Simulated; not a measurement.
# Ga2Se3: relaxing cell and atoms

Aim: in Ga2Se3, a borrowed structure type, volume estimated, relax cell and atoms, then read levels, charges and fields where it ends.

All numbers below are computed with an electronic-structure code (DFT, PBE, no spin polarisation, plane waves, PAW).

## 1. The cell

Symmetry: Cc, No. 9, monoclinic system. Conventional cell: a = 11.613 Å, b = 6.686 Å, c = 7.341 Å, α = 90.00°, β = 121.17°, γ = 90.00°. Ga (site symmetry 1) has 4 Se at 2.29 to 2.43 Å as nearest neighbours. Ga (site symmetry 1) has 4 Se at 2.30 to 2.42 Å as nearest neighbours. Around Se (site symmetry 1) lie 2 Ga at 2.29 to 2.30 Å. Se (site symmetry 1) has 3 Ga at 2.41 to 2.42 Å as nearest neighbours. Se (site symmetry 1) has 3 Ga at 2.41 to 2.43 Å as nearest neighbours.

Symmetry-reduced, conventional setting; the input below types the cell that was run:

```cif
data_structure
_symmetry_space_group_name_H-M 'Cc'
_symmetry_Int_Tables_number 9
_cell_length_a 11.6131
_cell_length_b 6.6864
_cell_length_c 7.3409
_cell_angle_alpha 90.000
_cell_angle_beta 121.170
_cell_angle_gamma 90.000
_cell_volume 487.74
loop_
_atom_site_label
_atom_site_type_symbol
_atom_site_symmetry_multiplicity
_atom_site_Wyckoff_symbol
_atom_site_fract_x
_atom_site_fract_y
_atom_site_fract_z
_atom_site_occupancy
Ga1 Ga 4 a 0.95787 0.40234 0.87488 1
Ga2 Ga 4 a 0.79974 0.93206 0.88441 1
Se1 Se 4 a 0.50500 0.58610 0.01620 1
Se2 Se 4 a 0.66220 0.90750 0.50010 1
Se3 Se 4 a 0.82590 0.58400 0.99160 1
```

It starts from an earlier solution of the starting cell (checkpoint.read).

## 2. The relaxation

input.yaml reads:

```yaml
crystal:
  lattice:
    - [0.0, 6.686418, 0.0]
    - [5.806571, -3.343209, 0.0]
    - [3.799517, 0.0, -6.281176]
  atoms:
    - { symbol: Ga, position: [0.44447, 0.08426, 0.87488] }
    - { symbol: Ga, position: [0.63979, 0.08426, 0.37488] }
    - { symbol: Ga, position: [0.13232, 0.40052, 0.88441] }
    - { symbol: Ga, position: [0.2682, 0.40052, 0.38441] }
    - { symbol: Se, position: [0.0811, 0.99, 0.0162] }
    - { symbol: Se, position: [0.9089, 0.99, 0.5162] }
    - { symbol: Se, position: [0.2453, 0.6756, 0.5001] }
    - { symbol: Se, position: [0.4303, 0.6756, 0.0001] }
    - { symbol: Se, position: [0.7581, 0.3482, 0.9916] }
    - { symbol: Se, position: [0.5901, 0.3482, 0.4916] }
  symmetry: { tolerance: 0.0003 }
kpoints:
  mp_grid: { grid: [4, 4, 4], shift: [0, 0, 0] }
magnetization:
  spin_polarized: false
scf:
  occupations: { method: fermi_dirac }
  lower_state_search: "off"
hamiltonian:
  pseudopotentials: { kind: paw }
  xc: pbe
basis:
  ecutwfc: 420
  fft_grid_basis: typed
relax:
  max_steps: 80
  cell: { p_target: 0.0 }
  f_tol: 0.03
output:
  forces: true
  stress: true
  eigenvalues: true
  populations: true
  elf: true
  write_potential: true
  volumetric_format: npy
  dos:
    e_range: [-12, 8]
    de: 0.05
    projected: { site_lists: { Ga: [Ga], Se: [Se] } }
  write_density: true
  bader: false
checkpoint:
  read: saved_state
```

Launch:

```console
$ dft run input.yaml --threads 2 --pin off --max-ram 3584MiB --backend cpu --events-out ev --progress --plain --runs-dir out
```

What it wrote (excerpt; [...] marks lines left out):

```text
Warning: checkpoint.read: basis.xc_grid differs: saved 1, current 2 (points along each axis for each point of the dense box; where the key is left out runs that use forces, runs that use the stress, dielectric runs by a finite field, finite-displacement phonons, runs of [...]
Warning: RAYON_NUM_THREADS=2 ignored (pool sized by the plan → 2); use --threads N
[...]
Pseudopotentials: kind: paw
Pseudopotential: Ga, paw, valence charge 13, recommended cutoff 420 eV (normal), Ga.paw
Pseudopotential: Se, paw, valence charge 16, recommended cutoff 420 eV (normal), Se.paw
Functional definition: PBE
[...]
Crystal: 10 atoms, lattice volume = 243.868 Å³
Basis set: ecut = 420 eV, 4769 PW (Γ), exchange–correlation on 90×90×100 points (8 copies of the dense FFT grid, shifted against one another)
Bands: 89, of which v1, the nominal top of the filled ones, is band 74 counted from 1 (73 counted from 0)
Symmetry: 2 space group operations
Space group: Cc (ITA 9), of the structure as read, at distance tolerance 1.9e-3 Å
k-points: 24 of 64 (time reversal used)
[...]
SCF iter   1: F=—  HF=-47952.026396 eV  |F-HF|=—  |Δ(HF+E_count)|=         —  Δρ=6.53e-4  dr2=1.45e-3  ethr=9.59e-7  ⟨swp⟩=2.1  Hψ=12125  notcnv=0
[...]
relax step   1: F+E_penalty+E_count = -47952.02767037 eV  Δ(F+E_penalty+E_count) = +0.000e0 eV  max|allowed force component| = 5.839e-1 eV/Å  Δτ_max = 0.0000 Å  P = +5.432 GPa  Ω = 243.868 Å³  (6 SCF iters, dr2 threshold 1.00e-7 eV, accepted)
[...]
relax step   3: F+E_penalty+E_count = -47952.38521509 eV  Δ(F+E_penalty+E_count) = -1.182e-2 eV  max|allowed force component| = 6.363e-2 eV/Å  Δτ_max = 0.0413 Å  P = +0.060 GPa  Ω = 262.017 Å³  energy of the carried Pulay correction = -3.094e-3 eV  (6 SCF iters, dr2 threshold 1.00e-6 eV, accepted)
[...]
relax step   4: F+E_penalty+E_count = -47952.38742979 eV  Δ(F+E_penalty+E_count) = -2.215e-3 eV  max|allowed force component| = 1.615e-2 eV/Å  Δτ_max = 0.0145 Å  P = -0.048 GPa  Ω = 263.619 Å³  energy of the carried Pulay correction = -3.357e-3 eV  (6 SCF iters, dr2 threshold 2.53e-7 eV, accepted)
[...]
SCF iter   5: F=-47952.387708 eV  HF=-47952.387708 eV  |F-HF|=1.36e-8  |Δ(HF+E_count)|=   1.29e-7  Δρ=2.35e-6  dr2=1.70e-8  ethr=1.28e-11  ⟨swp⟩=6.0  Hψ=15028  notcnv=0
[...]
```

## 3. The output, continued

Output, continued:

```text
relax step   5: F+E_penalty+E_count = -47952.38770780 eV  Δ(F+E_penalty+E_count) = -2.780e-4 eV  max|allowed force component| = 1.077e-2 eV/Å  Δτ_max = 0.0043 Å  P = -0.025 GPa  Ω = 263.588 Å³  energy of the carried Pulay correction = -3.352e-3 eV  (5 SCF iters, dr2 threshold 1.90e-8 eV, accepted)
Basis set: ecut = 420 eV, 5191 PW (Γ), exchange–correlation on 96×96×108 points (8 copies of the dense FFT grid, shifted against one another)
Initial wavefunctions: pseudopotential atomic-orbital guess (no wavefunctions were taken with the density)
iter 1 solved again at ethr=1.72e-7 eV; its pass at ethr=3.10e-3 eV (dr2=2.55e-4 eV) is discarded
SCF iter   1: F=—  HF=-47952.320432 eV  |F-HF|=—  |Δ(HF+E_count)|=         —  Δρ=1.05e-3  dr2=1.03e-4  ethr=1.72e-7  ⟨swp⟩=2.2  Hψ=11864  notcnv=0
preconditioner: auto → Resta (q_TF=auto, 2.478 Å⁻¹)  ε∞=3.3  [insulator: Δε(μ)=0.875 eV  Ē_g=14.091 eV  σ=0.100 eV  W_gap=0.96  n_scr=60 (ndim 8)  ℏωp=21.5 eV  f_vac=0.115  D(μ)=0.02/eV (n_scr^D=0)  ε∞_Penn≈3.3]
SCF iter   2: F=—  HF=-47952.372044 eV  |F-HF|=—  |Δ(HF+E_count)|=   5.16e-2  Δρ=5.31e-4  dr2=1.96e-5  ethr=6.93e-8  ⟨swp⟩=2.0  Hψ=2714  notcnv=0
SCF iter   3: F=—  HF=-47952.389492 eV  |F-HF|=—  |Δ(HF+E_count)|=   1.74e-2  Δρ=1.43e-4  dr2=3.14e-6  ethr=1.33e-8  ⟨swp⟩=2.0  Hψ=3433  notcnv=0
SCF iter   4: F=—  HF=-47952.390716 eV  |F-HF|=—  |Δ(HF+E_count)|=   1.22e-3  Δρ=3.36e-5  dr2=8.74e-7  ethr=2.12e-9  ⟨swp⟩=2.0  Hψ=3434  notcnv=0
SCF iter   5: F=—  HF=-47952.390771 eV  |F-HF|=—  |Δ(HF+E_count)|=   5.59e-5  Δρ=6.84e-6  dr2=1.52e-7  ethr=5.90e-10  ⟨swp⟩=2.0  Hψ=3193  notcnv=0
SCF iter   6: F=—  HF=-47952.390773 eV  |F-HF|=—  |Δ(HF+E_count)|=   1.28e-6  Δρ=2.43e-6  dr2=2.98e-8  ethr=1.03e-10  ⟨swp⟩=2.0  Hψ=3192  notcnv=0
SCF iter   7: F=—  HF=-47952.390773 eV  |F-HF|=—  |Δ(HF+E_count)|=   4.16e-8  Δρ=7.62e-7  dr2=2.11e-9  ethr=2.01e-11  ⟨swp⟩=2.9  Hψ=3364  notcnv=0
SCF iter   8: F=—  HF=-47952.390773 eV  |F-HF|=—  |Δ(HF+E_count)|=   1.19e-8  Δρ=2.23e-7  dr2=1.70e-10  ethr=1.43e-12  ⟨swp⟩=2.0  Hψ=3434  notcnv=0
SCF iter   9: F=-47952.390773 eV  HF=-47952.390773 eV  |F-HF|=4.66e-10  |Δ(HF+E_count)|=  2.84e-10  Δρ=1.40e-7  dr2=5.53e-11  ethr=1.00e-12  ⟨swp⟩=6.0  Hψ=10397  notcnv=0
SCF 6 converged in 9 iterations: F = -47952.390773 eV  dr2 = 5.53e-11
relax step   6: F+E_penalty+E_count = -47952.39077277 eV  Δ(F+E_penalty+E_count) = -3.065e-3 eV  max|allowed force component| = 1.077e-2 eV/Å  Δτ_max = 0.0000 Å  P = -0.029 GPa  Ω = 263.588 Å³  stress off target by 4.60e-2 GPa  SCF on the basis re-selected at this cell (its energy is not comparable with the rows above)  (9 SCF iters)
basis re-selected at this cell: Δ(F+E_penalty+E_count) = -3.065e-3 eV, ΔP = -0.003 GPa vs the last step (what re-selecting the basis moved, of the pressure what is left beyond the Pulay correction that the steps carried, after the strain that the cell walked since its last selection, with what the two solves' SCF thresholds leave and, on support functions, any second-order correction that the steps lacked; it is no measure of the basis error at this ecutwfc). The dense FFT grid was sized anew with the basis: this SCF ran on 48×48×54 points, the steps before it on 45×45×50, so part of this shift can come from that change (see relax.cell in the input reference). This SCF's stress stands 4.60e-2 GPa from its target on what of the cell is left free (relax.cell.stress_tol is 5.00e-2 GPa) and its largest allowed force component is 1.08e-2 eV/Å (relax.f_tol is 3.00e-2 eV/Å): within both
SCF converged after 9 iterations
Free energy (F): -47952.390773 eV
Harris-Foulkes:  -47952.390773 eV  (|F-HF|=4.66e-10)
Internal energy: -47952.389497 eV  (E = F + TS)
E sigma→0 (E₀):  -47952.390135 eV
Entropy (-TS):   -0.001276 eV (-0.128 meV/atom)
Fermi energy:    6.780007 eV
--- Per-component energies (eV) ---
  E_band       = -2769.001632
  E_kinetic    = 1167.557063
  E_local      = -24500.991193  (includes V_loc(G=0)·N_el)
  E_nonlocal   = -1869.894265
  E_hartree    = 11796.126704
  E_xc         = -897.097270
  E_vxc        = -814.993905  (∫ρ·V_xc dr)
  E_paw        = -19429.860199  (= ΣΔE_a)
  E_vpaw       = -342.927658  (= ΣTr[D̂ρ^β])
  E_aug_tail   = -0.003959  (compensation charges beyond the density's cutoff)
  E_ewald      = -14218.226378
  E_smearing   = -0.001276  (= −TS)
  E_closure    = 0.000000  (closes the sum)
  Σ components = -47952.390773   (vs F -47952.390773, Δ=0.00e0)
--- Forces (eV/Å), atoms counted from 1 ---
  atom   1  Ga    -0.00607815    -0.00681788     0.01076835
  atom   2  Ga    -0.00607815     0.00681788     0.01076835
  atom   3  Ga    -0.00679407    -0.00129357     0.00733432
  atom   4  Ga    -0.00679407     0.00129357     0.00733432
  atom   5  Se     0.01037871     0.00650634    -0.00934048
  atom   6  Se     0.01037871    -0.00650634    -0.00934048
  atom   7  Se     0.00204414     0.00346473    -0.00445592
  atom   8  Se     0.00204414    -0.00346473    -0.00445592
  atom   9  Se     0.00044951     0.00394038    -0.00430627
  atom  10  Se     0.00044951    -0.00394038    -0.00430627
  max |Σ_I F_I| component: 2.77e-7 eV/Å
--- Stress (GPa, compression-positive) ---
       -0.016269       0.000000       0.000804
        0.000000      -0.023249       0.000000
        0.000804       0.000000      -0.046011
  P = ⅓ Tr σ = -0.0285 GPa (-0.285 kbar)
--- Band table (eV; the first three rows and the last of 24) ---
  k-point 0: bands = ["-41.3181", "-41.3181", "-41.3173", "-41.3172", "-41.2663", "-41.2662", "-41.2654", "-41.2654", "-41.2490", "-41.2490", "-41.2398", "-41.2397", "-41.2200", "-41.2200", "-41.1903", "-41.1903", "-41.1866", "-41.1865", "-41.1630", "-41.1629", "-40.5927", "-40.5927", "-40.5899", "-40.5899", "-40.4612", "-40.4612", "-40.4216", "-40.4216", "-40.3939", "-40.3938", "-8.8469", "-8.8242", "-8.8234", "-8.8057", "-8.7673", "-8.6764", "-8.6739", "-8.6694", "-8.6595", "-8.6590", "-8.6435", "-8.6344", "-8.6221", "-8.6160", "-8.6054", "-8.6049", "-8.6007", "-8.6006", "-8.5984", "-8.5936", "-7.5784", "-6.3197", "-6.1908", "-6.1881", "-5.6564", "-5.5998", "-0.6238", "-0.5087", "-0.3349", "1.6918", "2.1196", "2.3330", "2.8605", "2.9458", "3.0361", "3.6903", "3.8141", "4.3209", "4.5722", "4.9789", "5.2261", "5.5725", "5.8159", "6.2464", "7.1177", "7.7515", "8.5387", "8.9419", "10.1170", "10.5241", "10.7710", "10.8717", "11.0345", "11.3075", "11.8792", "12.0040", "12.0830", "12.4814", "12.9103"]
  k-point 1: bands = ["-41.3181", "-41.3181", "-41.3173", "-41.3172", "-41.2663", "-41.2662", "-41.2654", "-41.2654", "-41.2490", "-41.2490", "-41.2398", "-41.2397", "-41.2200", "-41.2200", "-41.1903", "-41.1903", "-41.1866", "-41.1865", "-41.1630", "-41.1630", "-40.5927", "-40.5927", "-40.5899", "-40.5899", "-40.4612", "-40.4612", "-40.4216", "-40.4216", "-40.3939", "-40.3938", "-8.8386", "-8.8257", "-8.8243", "-8.8078", "-8.7612", "-8.6963", "-8.6749", "-8.6680", "-8.6627", "-8.6611", "-8.6413", "-8.6353", "-8.6220", "-8.6177", "-8.6049", "-8.6043", "-8.6011", "-8.6000", "-8.5981", "-8.5934", "-7.4242", "-6.5535", "-6.1944", "-6.1944", "-5.6383", "-5.6050", "-0.5258", "-0.4510", "0.1247", "1.7026", "1.9554", "2.3600", "2.7163", "2.9911", "3.1461", "3.3635", "3.5874", "4.1088", "4.5063", "4.9236", "5.2408", "5.2510", "5.7071", "5.9334", "7.8926", "7.9826", "8.9323", "9.1537", "9.4415", "10.7192", "10.7301", "11.1143", "11.2312", "11.4843", "11.7965", "11.9772", "12.1607", "12.5289", "12.6089"]
  k-point 2: bands = ["-41.3181", "-41.3181", "-41.3173", "-41.3173", "-41.2663", "-41.2663", "-41.2654", "-41.2654", "-41.2490", "-41.2490", "-41.2398", "-41.2398", "-41.2200", "-41.2200", "-41.1903", "-41.1903", "-41.1865", "-41.1865", "-41.1630", "-41.1630", "-40.5927", "-40.5927", "-40.5899", "-40.5899", "-40.4612", "-40.4612", "-40.4216", "-40.4216", "-40.3938", "-40.3938", "-8.8294", "-8.8294", "-8.8165", "-8.8165", "-8.7373", "-8.7373", "-8.6701", "-8.6701", "-8.6640", "-8.6640", "-8.6377", "-8.6377", "-8.6205", "-8.6205", "-8.6036", "-8.6036", "-8.6016", "-8.6016", "-8.5948", "-8.5948", "-7.0252", "-7.0252", "-6.1985", "-6.1985", "-5.6176", "-5.6176", "-0.3900", "-0.3900", "1.0762", "1.0762", "2.0054", "2.0054", "2.9651", "2.9651", "3.2750", "3.2750", "3.5167", "3.5167", "4.5357", "4.5357", "5.1871", "5.1871", "5.6913", "5.6913", "8.3044", "8.3044", "9.5084", "9.5084", "9.7623", "9.7623", "11.0619", "11.0619", "11.4184", "11.4184", "11.6561", "11.6561", "12.3917", "12.3917", "13.2510"]
  k-point 23: bands = ["-41.3181", "-41.3181", "-41.3173", "-41.3173", "-41.2663", "-41.2663", "-41.2654", "-41.2654", "-41.2490", "-41.2490", "-41.2398", "-41.2398", "-41.2200", "-41.2200", "-41.1903", "-41.1903", "-41.1865", "-41.1865", "-41.1630", "-41.1630", "-40.5927", "-40.5927", "-40.5899", "-40.5899", "-40.4612", "-40.4612", "-40.4216", "-40.4216", "-40.3938", "-40.3938", "-8.8386", "-8.8386", "-8.7943", "-8.7943", "-8.7609", "-8.7609", "-8.6643", "-8.6643", "-8.6608", "-8.6608", "-8.6384", "-8.6384", "-8.6216", "-8.6216", "-8.6069", "-8.6069", "-8.5999", "-8.5999", "-8.5926", "-8.5926", "-6.8223", "-6.8223", "-6.3757", "-6.3757", "-5.7247", "-5.7247", "-0.1522", "-0.1522", "0.6627", "0.6627", "2.2747", "2.2747", "3.1608", "3.1608", "3.5140", "3.5140", "3.9144", "3.9144", "4.4430", "4.4430", "4.8097", "4.8097", "5.6248", "5.6248", "8.2887", "8.2887", "8.5876", "8.5876", "9.9262", "9.9262", "10.3685", "10.3685", "11.1675", "11.1675", "11.7796", "11.7796", "12.6441", "12.6441", "13.2470"]
--- Relaxed structure (5 steps of the walk, 5 accepted, 1 SCFs on fresh bases) ---
  F+E_penalty+E_count = -47952.39077277 eV   max|allowed force component| = 1.077e-2 eV/Å   (the final SCF, on the basis selected at the relaxed cell)
  cell:  # Å, volume = 263.5881 Å³
    - [-5.119280742111923e-18, 6.85352138264767, -3.6409565325580794e-17]
    - [5.979530844431626, -3.426760691323835, 0.04004284582447335]
    - [3.8693771131495573, 3.129389961651266e-17, -6.406070597989914]
  atoms:
    - { symbol: Ga, position: [0.4442214776306606, 0.07981650550776198, 0.8739524118493375] }
    - { symbol: Ga, position: [0.6355950278771014, 0.07981650550776212, 0.3739524118493374] }
    - { symbol: Ga, position: [0.13699319025019752, 0.40135359309045393, 0.8834526503723786] }
    - { symbol: Ga, position: [0.2643604028402564, 0.40135359309045393, 0.38345265037237847] }
    - { symbol: Se, position: [0.08440332080717733, 0.9899621850161084, 0.023846230047518818] }
    - { symbol: Se, position: [0.9055588642089312, 0.9899621850161087, 0.5238462300475188] }
    - { symbol: Se, position: [0.2384697338703016, 0.6769289581715476, 0.4977627641580977] }
    - { symbol: Se, position: [0.43845922430124623, 0.6769289581715479, -0.002237235841902177] }
    - { symbol: Se, position: [0.7601185383380614, 0.3505187582141276, 0.9881759435726669] }
    - { symbol: Se, position: [0.5904002198760663, 0.35051875821412753, 0.4881759435726671] }
--- Löwdin populations: 10 sites ---
  site symbol       q [e]
     0     Ga     12.7922
     1     Ga     12.7922
     2     Ga     12.7848
     3     Ga     12.7848
     4     Se     16.1631
     5     Se     16.1631
     6     Se     16.0388
     7     Se     16.0388
     8     Se     16.0525
     9     Se     16.0525
  spilling = 0.002278 (of n_electrons = 148.000000)
```

Run time: 3.3 min. Hardware: 2 threads of Arm Neoverse V2, shared host; peak memory 0.88 GiB.

The steps of the relaxation:

| step | energy from step 1 (eV/cell) | largest force component (eV/Å) | pressure (GPa) | volume (Å³) |
| --- | --- | --- | --- | --- |
| 1 | 0.0000 | 0.5839 | 5.43 | 243.87 |
| 2 | -0.3457 | 0.1612 | 0.63 | 262.81 |
| 3 | -0.3575 | 0.0636 | 0.06 | 262.02 |
| 4 | -0.3598 | 0.0162 | -0.05 | 263.62 |
| 5 | -0.3600 | 0.0108 | -0.03 | 263.59 |
| 6 | -0.3631 | 0.0108 | -0.03 | 263.59 |

Step 1 is the start. Step 6 repeats the geometry before on a plane-wave basis chosen anew for that cell, so the energy can jump there without any move; the table keeps such jumps.

| input's cell | before | after | change |
| --- | --- | --- | --- |
| a (Å) | 6.686 | 6.854 | +2.5 % |
| b (Å) | 6.700 | 6.892 | +2.9 % |
| c (Å) | 7.341 | 7.484 | +1.9 % |
| α (°) | 63.35 | 63.67 | +0.32° |
| γ (°) | 119.93 | 119.82 | -0.12° |
| volume (Å³/atom) | 24.39 | 26.36 | +8.1 % |

The largest move, 0.06 Å, apart from the change of the cell, is shared by several atoms, Se6 among them.

## 4. Total and projected density of states

States per cell by energy window, from dos.tsv and pdos.tsv (tetrahedra; eV from the Fermi level):

```
from    to  total  Ga s  Ga p  Se p
-5.0  -4.5   1.90  0.03  0.62  1.20
-4.5  -4.0   2.17  0.04  0.65  1.43
-4.0  -3.5   3.61  0.07  0.90  2.55
-3.5  -3.0   4.34  0.05  0.85  3.32
-3.0  -2.5   4.33  0.06  0.62  3.52
-2.5  -2.0   4.31  0.05  0.48  3.61
-2.0  -1.5   3.60  0.03  0.28  3.16
-1.5  -1.0   2.02  0.01  0.09  1.85
-1.0  -0.5   1.70  0.01  0.06  1.60
-0.5   0.0   0.00  0.00  0.00  0.00
 0.0   0.5   0.00  0.00  0.00  0.00
 0.5   1.0   0.06  0.02  0.00  0.02
 1.0   1.5   2.19  0.73  0.36  0.85
 1.5   2.0   4.00  1.33  0.55  1.71
 2.0   2.5   1.64  0.52  0.24  0.72
 2.5   3.0   0.37  0.04  0.17  0.10
```

On the mesh the valence top lies at -0.53 eV and the conduction bottom at 0.34 eV on this scale.

## 5. Charges

By element, from the tables in the log (a charge is positive for electrons lost): Löwdin charges also hold the electrons that the projection spills.

| element | atoms | Löwdin charge (e) |
| --- | --- | --- |
| Ga | 4 | +0.21 |
| Se | 6 | -0.16 to -0.04 |

Löwdin charges rest on a small set of atomic orbitals that misses 0.2 % of the electrons, so they need not add up to the cell's charge and can differ from Bader's even in sign.

## 6. Fields in real space

Maps in the plane spanned by a and b at height 0.498 along c (axes of the input's cell), one cell: a runs left to right (21 points from zero), b bottom to top (21 points), 120° apart. Inside the augmentation spheres the fields are the smooth ones.

Valence density. Ten steps from '0' (0.02 e/Å³) to '9' (43.30 e/Å³), finer at the low end (step k begins (100^(k/10) - 1)/99 of the way up):
```
210000000001111123674
100000000011100113432
000000111110000011211
000011222100000001000
000124542100000000000
001258842100000000000
001489731000000000000
012477411000000000000
012343210000000000000
001121100000011100000
000111100001122210000
000011100012354210000
000011110124886210000
000112111137984100000
001121111136752100000
011111001123321000000
111100000112110000001
221100000011100000112
421000000000111011235
521000000000111112478
410000000001111113797
```

ELF. Ten even steps from '0' (0.02) to '9' (0.88):
```
985000012322223787558
971003556532224788899
710167888753224689999
102799888863112578996
028998678862001356630
179972278751000010000
499940378630000000000
699844787510001221000
799878886200257886101
688888863114789998201
467776432257899998200
134432222578878997200
012222224887327986100
022222226884127873000
343222248884368740001
664322258887887510135
887432357888885212567
887531146788742236778
787510024565322368876
687400001232222478622
887200001222223588313
```

Atoms within 0.2 Å of the plane, in fractions of a and b: Se at (0.91, 0.99), Se at (0.24, 0.68), Se at (0.59, 0.35).

Scans along the contacts give these minima of the density:

```
contact  length (Å)  minimum at (fraction)  density (e/Å³)   ELF
Ga1–Se5       2.364                   0.45           0.548  0.54
```

```
fraction  Ga1–Se5
     0.2     5.35
     0.3     1.06
     0.4     0.58
     0.5    0.576
     0.6    0.765
     0.7     1.61
     0.8     7.12
```

(Smooth valence density in e/Å³ at fractions of each contact.)

## 7. Summary of results

| quantity | value |
| --- | --- |
| moves | 4 |
| energy gained | 36.0 meV/atom |
| largest move | 0.06 Å (Se) |
| space group (0.01 Å), before / after | Cc / Cc |
| cell | a = 6.854 Å, b = 6.892 Å, c = 7.484 Å, α = 63.67°, β = 90.00°, γ = 119.82° |
| volume | 26.36 Å³/atom (+8.1 %) |
| pressure at the end | -0.03 GPa |
| formation energy (elements from separate runs) | -0.58 eV/atom |
| gap (mesh) | 0.87 eV, direct |

**Reading.** The volume grew by 8.1 %, and the largest move of an atom is 0.06 Å apart from the change of the cell; the energy fell by 36.0 meV per atom. The levels show a gap of 0.87 eV, direct at the points sampled; within 0.7 eV of the edges the states project mainly on Se p (94 %) below and Se p (40 %) and Ga s (39 %) above. Gaps from semilocal functionals tend to lie below the measured ones. Set against separate runs on the elements (alpha-Ga (Cmce), Se trigonal (grey) selenium), it forms at -0.58 eV per atom, a bound cell by that test.
